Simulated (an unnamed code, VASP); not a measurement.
Nb2C: VASP beside the unnamed code

```
Nb C
1.0
     3.09941    0.00000    0.00000
    -1.54970    2.68416    0.00000
     0.00000    0.00000   30.00000
Nb C
2 1
Direct
  0.33333 0.66667 0.53962
  0.66667 0.33333 0.46038
  0.00000 0.00000 0.50000
```

The cell was built by a generator and needn't be a form met in nature.

Alike in both runs: functional PBE; dispersion D3(BJ); k mesh 15 × 15 × 1; occupations gaussian, width 0.1 eV; no spin polarisation.

The unnamed code relaxed the structure, and its values are those at the end. VASP's run is a single point on that final structure, the one shown.

|  | VASP | unnamed code |
| --- | --- | --- |
| version | VASP 6.6.1 | unnamed code |
| potentials or method | VASP PAW PBE potentials, release 64 (Nb_sv, C) | scalar-relativistic, plane waves, PAW |
| plane-wave cutoff (eV) | 520 | 420 |
| valence electrons in the cell | 30 | 30 |

The unnamed code gave:

- gap on the k mesh at the Fermi level (eV): none
- rms of the force components (eV/Å): 0.000

Question: Which values does VASP return?

Answer: gap on the k mesh at the Fermi level (eV): none; rms of the force components (eV/Å): 0.011.

A gap of «none» marks a metal or a gap that the smearing closes.
